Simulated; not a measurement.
# Au/AlN/Ti: conductance against the thickness of the layer

How fast does the current through Au/AlN/Ti fall with each added layer? The lower electrode is Au fcc(111), the upper one Ti hcp(0001); the barrier is AlN rock salt(111) (N and N faces). In the first transport cell, after relaxation, the nearest pair of electrode and barrier is Au–N at 2.46 Å, at a slant, at the lower face and Ti–N at 2.11 Å, at a slant, at the upper one. All share a net of side 2.878 Å, which strains the lower electrode by -2.2 %, the upper one by -1.8 % and the barrier by +0.0 %, against typed lattice constants near PBE's. The first steps treat the bulk electrodes alone.

Calculated with an electronic-structure code; PBE DFT, plane waves, PAW files, in the first sound run; inputs show where later runs differ.

**1. The starting structure**

The structure is trigonal, space group R-3m (No. 166). Conventional cell: a = 2.878 Å, b = 2.878 Å, c = 7.314 Å, α = 90.00°, β = 90.00°, γ = 120.00°. Nearest to Au lie 12 Au at 2.88 to 2.95 Å.

**2. The strained electrode, 3 atoms, electrode Au fcc(111)**

The electrode is held to the junction's net and relaxed along the normal; its spacing is used for the ideal lead layers.

input.yaml

```yaml
crystal:
  lattice:
    - [2.878, 0.0, 0.0]
    - [-1.439, 2.4924211121, 0.0]
    - [0.0, 0.0, 7.3143212753]
  atoms:
    - { symbol: Au, position: [0.0, 0.0, 0.0] }
    - { symbol: Au, position: [0.3333333333, 0.6666666667, 0.3333333333] }
    - { symbol: Au, position: [0.6666666667, 0.3333333333, 0.6666666667] }
kpoints:
  mp_grid: { grid: [18, 18, 4] }
scf:
  occupations: { method: fermi_dirac, width: 0.1 }
  max_iter: 150
hamiltonian:
  xc: pbe
relax:
  f_tol: 0.01
  max_steps: 40
  cell: { fix: [a, b, angles] }
```

Launch:

```
$ dft run input.yaml --threads 4 --pin off --max-ram 10240MiB --backend cpu --events-out ev --progress --plain --runs-dir out
```

Numbers of over 12 decimals in the logs are rounded to 6 here.

What it wrote:

```text
Engine: dft, aarch64-unknown-linux-gnu
Pseudopotentials: kind: paw
Pseudopotential: Au, paw, valence charge 19, recommended cutoff 420 eV (normal), Au.paw
Functional definition: PBE
  parameter kappa = 0.804
  parameter beta = 0.066725
  exchange = pbe_x(kappa = kappa, mu = beta*pi^2/3)
  correlation = pbe_c(beta = beta)
Crystal: 3 atoms, lattice volume = 52.467 Å³
Basis set: ecut = 420 eV, 1033 PW (Γ), exchange–correlation on 40×40×100 points (8 copies of the dense FFT grid, shifted against one another)
Bands: 35, of which v1, the nominal top of the filled ones, is band 29 counted from 1 (28 counted from 0)
Symmetry: 36 space group operations
Space group: R-3m (ITA 166), of the structure as read, at distance tolerance 3.7e-5 Å
k-points: 138 of 1296
Non-local potential: Au, projectors of the file, l = 0: 3, l = 1: 2, l = 2: 2, l = 3: 1
PAW form: soft (Blöchl's): semilocal exchange-correlation on the pseudo side does not see the compensation charge
PAW one-centre angular grid: Au, 590 points (default); XC on 64 Gauss nodes
Initial density: superposition of atomic densities (neutral atoms: chi_scale 0, normalization atom), corrected by the library's trained network
Initial wavefunctions: pseudopotential atomic-orbital guess
Functional: x = pbe(κ = 0.804, μ = 0.219515), c = pbe(β = 0.066725)
SCF iter   1: F=—  HF=-39447.962038 eV  |F-HF|=—  |Δ(HF+E_count)|=         —  Δρ=1.48e-3  dr2=1.81e-4  ethr=1.77e-3  ⟨swp⟩=5.6  Hψ=16518  notcnv=0  defer=39
preconditioner: auto → Kerker (q_TF=auto, 2.766 Å⁻¹)  [metal: Δε(μ)=0.017 eV  Ē_g=11.229 eV  σ=0.100 eV  W_gap=0.04  n_scr=24 (ndim 8)  ℏωp=29.4 eV  f_vac=0.000  D(μ)=1.03/eV (n_scr^D=4)]
SCF iter   2: F=—  HF=-39447.964183 eV  |F-HF|=—  |Δ(HF+E_count)|=   2.14e-3  Δρ=8.49e-4  dr2=7.49e-5  ethr=3.17e-7  ⟨swp⟩=3.0  Hψ=11341  notcnv=0  defer=47
SCF iter   3: F=—  HF=-39447.964455 eV  |F-HF|=—  |Δ(HF+E_count)|=   2.71e-4  Δρ=7.51e-5  dr2=1.27e-6  ethr=1.31e-7  ⟨swp⟩=2.0  Hψ=6981  notcnv=0  defer=47
SCF iter   4: F=—  HF=-39447.964456 eV  |F-HF|=—  |Δ(HF+E_count)|=   1.06e-6  Δρ=2.33e-5  dr2=2.79e-7  ethr=2.23e-9  ⟨swp⟩=1.0  Hψ=4677  notcnv=0  defer=47
iter 5 did not close the SCF: its close was put off for the readings that it lacked (scf_convergence_deferred on its scf_iter line)
SCF iter   5: F=-39447.964456 eV  HF=-39447.964456 eV  |F-HF|=3.90e-9  |Δ(HF+E_count)|=   3.33e-8  Δρ=6.27e-6  dr2=1.36e-8  ethr=4.89e-10  ⟨swp⟩=1.0  Hψ=4675  notcnv=0  defer=47
SCF iter   6: F=-39447.964456 eV  HF=-39447.964456 eV  |F-HF|=1.46e-10  |Δ(HF+E_count)|=   4.86e-9  Δρ=9.91e-7  dr2=3.07e-10  ethr=2.39e-11  ⟨swp⟩=2.0  Hψ=14304  notcnv=0
SCF 1 converged in 6 iterations: F = -39447.964456 eV  dr2 = 3.07e-10
  greatest PAW one-centre occupation: 1.000 electrons in one spin orbital (limit 2), on the Au atom at site 2 (counted from 0), in its partial waves of l = 0
relax step   1: F+E_penalty+E_count = -39447.96445567 eV  Δ(F+E_penalty+E_count) = +0.000e0 eV  max|allowed force component| = 2.406e-27 eV/Å  Δτ_max = 0.0000 Å  P = +4.380 GPa  Ω = 52.467 Å³  fix = [a, b, alpha, beta, gamma]  reactions: a +5.342, b +5.342 GPa  (6 SCF iters, dr2 threshold 1.00e-7 eV, accepted)
Crystal: 3 atoms, lattice volume = 53.706 Å³
Basis set: ecut = 420 eV, 1045 PW (Γ), exchange–correlation on 40×40×100 points (8 copies of the dense FFT grid, shifted against one another)
Initial density: handed on by an earlier stage of this run
Initial wavefunctions: those handed on with the density
iter 1 solved again at ethr=3.01e-6 eV; its pass at ethr=3.10e-3 eV (dr2=1.71e-3 eV) is discarded
SCF iter   1: F=—  HF=-39447.967920 eV  |F-HF|=—  |Δ(HF+E_count)|=         —  Δρ=2.27e-3  dr2=1.75e-3  ethr=3.01e-6  ⟨swp⟩=1.5  Hψ=24747  notcnv=0
preconditioner: auto → Kerker (q_TF=auto, 2.755 Å⁻¹)  [metal: Δε(μ)=0.018 eV  Ē_g=11.041 eV  σ=0.100 eV  W_gap=0.04  n_scr=24 (ndim 8)  ℏωp=29.1 eV  f_vac=0.000  D(μ)=1.13/eV (n_scr^D=4)]
SCF iter   2: F=—  HF=-39447.967638 eV  |F-HF|=—  |Δ(HF+E_count)|=   2.82e-4  Δρ=1.29e-3  dr2=5.01e-4  ethr=3.01e-6  ⟨swp⟩=1.0  Hψ=4830  notcnv=0
SCF iter   3: F=—  HF=-39447.967572 eV  |F-HF|=—  |Δ(HF+E_count)|=   6.57e-5  Δρ=1.97e-4  dr2=1.25e-5  ethr=8.79e-7  ⟨swp⟩=2.7  Hψ=7318  notcnv=0
SCF iter   4: F=—  HF=-39447.967578 eV  |F-HF|=—  |Δ(HF+E_count)|=   6.20e-6  Δρ=5.16e-5  dr2=8.68e-7  ethr=2.20e-8  ⟨swp⟩=2.4  Hψ=6819  notcnv=0
SCF iter   5: F=-39447.967579 eV  HF=-39447.967579 eV  |F-HF|=1.17e-8  |Δ(HF+E_count)|=   4.41e-7  Δρ=1.13e-5  dr2=7.15e-8  ethr=5.26e-10  ⟨swp⟩=4.0  Hψ=15426  notcnv=0
SCF 2 converged in 5 iterations: F = -39447.967579 eV  dr2 = 7.15e-8
relax step   2: F+E_penalty+E_count = -39447.96757884 eV  Δ(F+E_penalty+E_count) = -3.123e-3 eV  max|allowed force component| = 2.795e-27 eV/Å  Δτ_max = 0.0000 Å  P = +1.113 GPa  Ω = 53.706 Å³  energy of the carried Pulay correction = -4.189e-4 eV  fix = [a, b, alpha, beta, gamma]  reactions: a +2.349, b +2.349 GPa  (5 SCF iters, dr2 threshold 3.00e-7 eV, accepted)
Crystal: 3 atoms, lattice volume = 53.265 Å³
iter 1 solved again at ethr=5.07e-7 eV; its pass at ethr=3.10e-3 eV (dr2=2.89e-4 eV) is discarded
SCF iter   1: F=—  HF=-39447.969840 eV  |F-HF|=—  |Δ(HF+E_count)|=         —  Δρ=8.04e-4  dr2=2.19e-4  ethr=5.07e-7  ⟨swp⟩=2.4  Hψ=24196  notcnv=0
preconditioner: auto → Kerker (q_TF=auto, 2.759 Å⁻¹)  [metal: Δε(μ)=0.025 eV  Ē_g=11.109 eV  σ=0.100 eV  W_gap=0.06  n_scr=24 (ndim 8)  ℏωp=29.2 eV  f_vac=0.000  D(μ)=1.10/eV (n_scr^D=4)]
SCF iter   2: F=—  HF=-39447.969804 eV  |F-HF|=—  |Δ(HF+E_count)|=   3.61e-5  Δρ=4.55e-4  dr2=6.33e-5  ethr=3.84e-7  ⟨swp⟩=1.0  Hψ=4830  notcnv=0
SCF iter   3: F=—  HF=-39447.969796 eV  |F-HF|=—  |Δ(HF+E_count)|=   8.30e-6  Δρ=6.85e-5  dr2=1.26e-6  ethr=1.11e-7  ⟨swp⟩=2.5  Hψ=7117  notcnv=0
SCF iter   4: F=-39447.969796 eV  HF=-39447.969796 eV  |F-HF|=3.64e-8  |Δ(HF+E_count)|=   7.59e-7  Δρ=1.52e-5  dr2=7.95e-8  ethr=5.26e-10  ⟨swp⟩=4.0  Hψ=15045  notcnv=0
SCF 3 converged in 4 iterations: F = -39447.969796 eV  dr2 = 7.95e-8
relax step   3: F+E_penalty+E_count = -39447.96979640 eV  Δ(F+E_penalty+E_count) = -2.218e-3 eV  max|allowed force component| = 3.331e-27 eV/Å  Δτ_max = 0.0000 Å  P = +2.197 GPa  Ω = 53.265 Å³  energy of the carried Pulay correction = -2.709e-4 eV  fix = [a, b, alpha, beta, gamma]  reactions: a +3.358, b +3.358 GPa  (4 SCF iters, dr2 threshold 3.00e-7 eV, accepted)
[...]
relax step   4: F+E_penalty+E_count = -39447.96982719 eV  Δ(F+E_penalty+E_count) = -3.079e-5 eV  max|allowed force component| = 1.836e-26 eV/Å  Δτ_max = 0.0000 Å  P = +2.310 GPa  Ω = 53.221 Å³  energy of the carried Pulay correction = -2.561e-4 eV  fix = [a, b, alpha, beta, gamma]  reactions: a +3.461, b +3.461 GPa  (3 SCF iters, dr2 threshold 3.77e-8 eV, accepted)
Initial wavefunctions: pseudopotential atomic-orbital guess (no wavefunctions were taken with the density)
iter 1 solved again at ethr=2.08e-9 eV; its pass at ethr=3.10e-3 eV (dr2=1.19e-6 eV) is discarded
SCF iter   1: F=—  HF=-39447.970045 eV  |F-HF|=—  |Δ(HF+E_count)|=         —  Δρ=1.33e-4  dr2=3.75e-7  ethr=2.08e-9  ⟨swp⟩=4.1  Hψ=32547  notcnv=0
preconditioner: auto → Kerker (q_TF=auto, 2.760 Å⁻¹)  [metal: Δε(μ)=0.028 eV  Ē_g=11.119 eV  σ=0.100 eV  W_gap=0.07  n_scr=24 (ndim 8)  ℏωp=29.2 eV  f_vac=0.000  D(μ)=1.09/eV (n_scr^D=4)]
SCF iter   2: F=—  HF=-39447.970068 eV  |F-HF|=—  |Δ(HF+E_count)|=   2.31e-5  Δρ=6.78e-5  dr2=9.41e-8  ethr=6.58e-10  ⟨swp⟩=1.1  Hψ=5030  notcnv=0
SCF iter   3: F=—  HF=-39447.970076 eV  |F-HF|=—  |Δ(HF+E_count)|=   8.04e-6  Δρ=4.90e-6  dr2=2.40e-9  ethr=1.65e-10  ⟨swp⟩=2.0  Hψ=8777  notcnv=0
SCF iter   4: F=—  HF=-39447.970076 eV  |F-HF|=—  |Δ(HF+E_count)|=   2.90e-8  Δρ=1.09e-6  dr2=4.40e-10  ethr=4.22e-12  ⟨swp⟩=1.0  Hψ=4830  notcnv=0
SCF iter   5: F=-39447.970076 eV  HF=-39447.970076 eV  |F-HF|=7.28e-12  |Δ(HF+E_count)|=  6.91e-10  Δρ=1.50e-7  dr2=8.67e-12  ethr=1.00e-12  ⟨swp⟩=3.9  Hψ=21032  notcnv=0
SCF 5 converged in 5 iterations: F = -39447.970076 eV  dr2 = 8.67e-12
relax step   5: F+E_penalty+E_count = -39447.97007628 eV  Δ(F+E_penalty+E_count) = -2.491e-4 eV  max|allowed force component| = 4.383e-27 eV/Å  Δτ_max = 0.0000 Å  P = +2.306 GPa  Ω = 53.221 Å³  fix = [a, b, alpha, beta, gamma]  reactions: a +3.459, b +3.459 GPa  stress off target by 8.94e-4 GPa on what of the cell is left free  SCF on the basis re-selected at this cell (its energy is not comparable with the rows above)  (5 SCF iters)
basis re-selected at this cell: Δ(F+E_penalty+E_count) = -2.491e-4 eV, ΔP = -0.003 GPa vs the last step (what re-selecting the basis moved, of the pressure what is left beyond the Pulay correction that the steps carried, after the strain that the cell walked since its last selection, with what the two solves' SCF thresholds leave and, on support functions, any second-order correction that the steps lacked; it is no m [...]
SCF converged after 5 iterations
Free energy (F): -39447.970076 eV
Harris-Foulkes:  -39447.970076 eV  (|F-HF|=7.28e-12)
Internal energy: -39447.935776 eV  (E = F + TS)
E sigma→0 (E₀):  -39447.952926 eV
Entropy (-TS):   -0.034300 eV (-11.433 meV/atom)
Fermi energy:    19.573188 eV
--- Per-component energies (eV) ---
  E_band       = -673.019284
  E_kinetic    = 1813.190338
  E_local      = -5297.647967  (includes V_loc(G=0)·N_el)
  E_nonlocal   = 222.936713
  E_hartree    = 2249.050179
  E_xc         = -683.457182
  E_vxc        = -824.930862  (∫ρ·V_xc dr)
  E_paw        = -29120.183540  (= ΣΔE_a)
  E_vpaw       = -1084.671993  (= ΣTr[D̂ρ^β])
  E_aug_tail   = 0.004281  (compensation charges beyond the density's cutoff)
  E_ewald      = -8631.828598
  E_smearing   = -0.034300  (= −TS)
  E_closure    = -0.000000  (closes the sum)
  Σ components = -39447.970076   (vs F -39447.970076, Δ=0.00e0)
--- Forces (eV/Å), atoms counted from 1 ---
  atom   1  Au     0.00000000     0.00000000     0.00000000
  atom   2  Au     0.00000000    -0.00000000     0.00000000
  atom   3  Au     0.00000000    -0.00000000     0.00000000
  max |Σ_I F_I| component: 6.57e-27 eV/Å
--- Stress (GPa, compression-positive) ---
        3.459160       0.000000      -0.000000
        0.000000       3.459160      -0.000000
       -0.000000      -0.000000       0.000894
  P = ⅓ Tr σ = 2.3064 GPa (23.064 kbar)
--- Relaxed structure (4 steps of the walk, 4 accepted, 1 SCFs on fresh bases) ---
  F+E_penalty+E_count = -39447.97007628 eV   max|allowed force component| = 4.383e-27 eV/Å   (the final SCF, on the basis selected at the relaxed cell)
  cell:  # Å, volume = 53.2209 Å³
    - [2.878000, 0, 0]
    - [-1.439000, 2.492421, 0]
    - [0, 0, 7.419420]
  atoms:
    - { symbol: Au, position: [0, 0, 0] }
    - { symbol: Au, position: [0.333333, 0.666667, 0.333333] }
    - { symbol: Au, position: [0.666667, 0.333333, 0.666667] }
```

Elapsed: 11 s, on 4 threads of Arm Neoverse V1, shared host; peak memory 0.47 GiB.

Relaxation path:

```
step  energy less that of the first step (eV)  largest force component (eV/Å)  pressure (GPa)  volume (Å³)
   1                                   0.0000                          0.0000            4.38        52.47
   2                                  -0.0031                          0.0000            1.11        53.71
   3                                  -0.0053                          0.0000            2.20        53.26
   4                                  -0.0054                          0.0000            2.31        53.22
  5*                                  -0.0056                          0.0000            2.31        53.22
```

Relaxation steps marked * repeat the geometry before them on a plane-wave basis chosen anew for their cell, so energy and pressure can jump there.

Forces are held to the 36 operations that the run works with; a distortion that breaks them can't arise in this run.

```
conventional cell, symmetrised  before  after  change
                         a (Å)   2.878  2.878  +0.0 %
                         b (Å)   2.878  2.878  +0.0 %
                         c (Å)   7.314  7.419  +1.4 %
              volume (Å³/atom)   17.49  17.74  +1.4 %
```

Final coordinates:

```cif
data_structure
_symmetry_space_group_name_H-M 'P 1'
_symmetry_Int_Tables_number 1
_cell_length_a 2.8780
_cell_length_b 2.8780
_cell_length_c 7.4194
_cell_angle_alpha 90.000
_cell_angle_beta 90.000
_cell_angle_gamma 120.000
_cell_volume 53.22
loop_
_atom_site_label
_atom_site_type_symbol
_atom_site_fract_x
_atom_site_fract_y
_atom_site_fract_z
_atom_site_occupancy
Au1 Au 0.00000 0.00000 0.00000 1
Au2 Au 0.33333 0.66667 0.33333 1
Au3 Au 0.66667 0.33333 0.66667 1
```

This step gave:

```
free energy  : -39447.9701 eV
Fermi energy : 19.57 eV
pressure     : 2.306 GPa
```

**3. The strained electrode, 2 atoms, electrode Ti hcp(0001)**

System of this step: Ti. Symmetry: P6_3/mmc, No. 194, hexagonal system. The conventional cell has a = 2.878 Å, b = 2.878 Å, c = 4.708 Å, α = 90.00°, β = 90.00°, γ = 120.00°. Ti has 12 Ti at 2.88 Å nearest.

The electrode is held to the junction's net and relaxed along the normal; its spacing is used for the ideal lead layers.

input.yaml, the sections that differ from step 2:

```yaml
crystal:
  lattice:
    - [2.878, 0.0, 0.0]
    - [-1.439, 2.4924211121, 0.0]
    - [0.0, 0.0, 4.7077679181]
  atoms:
    - { symbol: Ti, position: [0.0, 0.0, 0.0] }
    - { symbol: Ti, position: [0.3333333333, 0.6666666667, 0.5] }
kpoints:
  mp_grid: { grid: [18, 18, 7] }
# scf, hamiltonian, relax: as in step 2
```

What it wrote:

```text
[...]
Crystal: 2 atoms, lattice volume = 33.770 Å³
Basis set: ecut = 420 eV, 663 PW (Γ), exchange–correlation on 40×40×64 points (8 copies of the dense FFT grid, shifted against one another)
Bands: 16, of which v1, the nominal top of the filled ones, is band 12 counted from 1 (11 counted from 0)
Symmetry: 24 space group operations
[...]
k-points: 148 of 2268
[...]
SCF iter   1: F=—  HF=-4999.349576 eV  |F-HF|=—  |Δ(HF+E_count)|=         —  Δρ=3.79e-3  dr2=1.74e-3  ethr=1.77e-3  ⟨swp⟩=3.7  Hψ=9516  notcnv=0
[...]
SCF iter   6: F=-4999.349687 eV  HF=-4999.349687 eV  |F-HF|=1.05e-10  |Δ(HF+E_count)|=   3.47e-9  Δρ=8.16e-7  dr2=6.97e-11  ethr=6.39e-11  ⟨swp⟩=1.2  Hψ=7755  notcnv=0
SCF 1 converged in 6 iterations: F = -4999.349687 eV  dr2 = 6.97e-11
[...]
relax step   1: F+E_penalty+E_count = -4999.34968739 eV  Δ(F+E_penalty+E_count) = +0.000e0 eV  max|allowed force component| = 4.533e-16 eV/Å  Δτ_max = 0.0000 Å  P = +3.605 GPa  Ω = 33.770 Å³  fix = [a, b, alpha, beta, gamma]  reactions: a +4.817, b +4.817 GPa  (6 SCF iters, dr2 threshold 1.00e-7 eV, accepted)
Crystal: 2 atoms, lattice volume = 34.060 Å³
[...]
SCF iter   6: F=-4999.350303 eV  HF=-4999.350303 eV  |F-HF|=9.09e-13  |Δ(HF+E_count)|=  3.64e-12  Δρ=9.55e-8  dr2=8.85e-13  ethr=1.00e-12  ⟨swp⟩=1.0  Hψ=7014  notcnv=0
SCF 2 converged in 6 iterations: F = -4999.350303 eV  dr2 = 8.85e-13
relax step   2: F+E_penalty+E_count = -4999.35030344 eV  Δ(F+E_penalty+E_count) = -6.161e-4 eV  max|allowed force component| = 9.252e-17 eV/Å  Δτ_max = 0.0000 Å  P = +2.568 GPa  Ω = 34.060 Å³  energy of the carried Pulay correction = -2.885e-5 eV  fix = [a, b, alpha, beta, gamma]  reactions: a +4.080, b +4.080 GPa  (6 SCF iters, dr2 threshold 2.00e-7 eV, accepted)
Crystal: 2 atoms, lattice volume = 33.979 Å³
[...]
SCF iter   6: F=-4999.350429 eV  HF=-4999.350429 eV  |F-HF|=0.00e0  |Δ(HF+E_count)|=  9.09e-13  Δρ=2.36e-8  dr2=6.19e-14  ethr=1.00e-12  ⟨swp⟩=1.0  Hψ=5328  notcnv=0
SCF 3 converged in 6 iterations: F = -4999.350429 eV  dr2 = 6.19e-14
relax step   3: F+E_penalty+E_count = -4999.35042921 eV  Δ(F+E_penalty+E_count) = -1.258e-4 eV  max|allowed force component| = 1.850e-17 eV/Å  Δτ_max = 0.0000 Å  P = +2.852 GPa  Ω = 33.979 Å³  energy of the carried Pulay correction = -2.083e-5 eV  fix = [a, b, alpha, beta, gamma]  reactions: a +4.283, b +4.283 GPa  (6 SCF iters, dr2 threshold 2.00e-7 eV, accepted)
[...]
SCF iter   8: F=-4999.350448 eV  HF=-4999.350448 eV  |F-HF|=0.00e0  |Δ(HF+E_count)|=  9.09e-13  Δρ=1.80e-10  dr2=4.11e-18  ethr=1.00e-12  ⟨swp⟩=1.2  Hψ=5380  notcnv=0
SCF 4 converged in 8 iterations: F = -4999.350448 eV  dr2 = 4.11e-18
relax step   4: F+E_penalty+E_count = -4999.35044837 eV  Δ(F+E_penalty+E_count) = -1.916e-5 eV  max|allowed force component| = 1.850e-17 eV/Å  Δτ_max = 0.0000 Å  P = +2.851 GPa  Ω = 33.979 Å³  fix = [a, b, alpha, beta, gamma]  reactions: a +4.282, b +4.282 GPa  stress off target by 9.51e-3 GPa on what of the cell is left free  SCF on the basis re-selected at this cell (its energy is not comparable with the rows above)  (8 SCF iters)
[...]
SCF converged after 8 iterations
Free energy (F): -4999.350448 eV
[...]
Internal energy: -4999.273831 eV  (E = F + TS)
E sigma→0 (E₀):  -4999.312140 eV
Entropy (-TS):   -0.076617 eV (-38.309 meV/atom)
Fermi energy:    13.698156 eV
[...]
--- Stress (GPa, compression-positive) ---
        4.281818       0.000000       0.000000
       -0.000000       4.281818       0.000000
        0.000000       0.000000      -0.009508
  P = ⅓ Tr σ = 2.8514 GPa (28.514 kbar)
--- Band table (eV; the first three rows and the last of 148) ---
  k-point 0: bands = [... 8 lower, 7.4986, 10.9713, 14.2049, 14.4025, 14.5689, 14.5689, 15.0197, 15.0197]
  k-point 1: bands = [... 8 lower, 7.6647, 10.8651, 13.9723, 14.3152, 14.5202, 14.5202, 14.9464, 14.9464]
  k-point 2: bands = [... 8 lower, 8.1435, 10.4586, 13.6274, 14.0829, 14.4606, 14.4606, 14.7745, 14.7745]
  k-point 147: bands = [... 8 lower, 12.4394, 12.5338, 12.6399, 12.6399, 13.5494, 13.5494, 15.2604, 15.5938]
--- Relaxed structure (3 steps of the walk, 3 accepted, 1 SCFs on fresh bases) ---
[...]
cell:  # Å, volume = 33.9792 Å³
    - [2.878000, 0, 0.0]
    - [-1.439000, 2.492421, 0.0]
    - [0.0, 0.0, 4.736975]
  atoms:
    - { symbol: Ti, position: [9.25185853962002e-18, -5.088522196306342e-17, 0.0] }
    - { symbol: Ti, position: [0.333333, 0.666667, 0.500000] }
```

Run time: 4.7 s. Hardware: 4 threads; peak memory 0.39 GiB.

Step by step:

```
step  energy less that of the first step (eV)  largest force component (eV/Å)  pressure (GPa)  volume (Å³)
   1                                   0.0000                          0.0000            3.60        33.77
   2                                  -0.0006                          0.0000            2.57        34.06
   3                                  -0.0007                          0.0000            2.85        33.98
  4*                                  -0.0008                          0.0000            2.85        33.98
```

Relaxation steps marked * repeat the geometry before them on a plane-wave basis chosen anew for their cell, so energy and pressure can jump there.

The run keeps the 24 symmetry operations that it works with, so distortions that break them were not tested.

```
conventional cell, symmetrised  before  after  change
                         a (Å)   2.878  2.878  +0.0 %
                         b (Å)   2.878  2.878  +0.0 %
                         c (Å)   4.708  4.737  +0.6 %
              volume (Å³/atom)   16.88  16.99  +0.6 %
```

Final coordinates:

```
Ti
1.0
     2.87800    0.00000    0.00000
    -1.43900    2.49242    0.00000
     0.00000    0.00000    4.73698
Ti
2
Direct
  0.00000 0.00000 0.00000
  0.33333 0.66667 0.50000
```

Numbers from this step:

```yaml
free_energy: -4999.3504 eV
fermi_energy: 13.70 eV
pressure: 2.851 GPa
```

The cell grew by 0.6 % in volume.

(Continued in part 2 of 6.)

[Logs are printed without paths, hosts, clocks, repeated set-up lines and the standing remarks that a program may print on its own settings, such as how far it seeks lower states.]

[Hosts, paths, dates, database ids (printed as entryN), source tags and the programs' standing remarks are cut or masked in the printed files.]
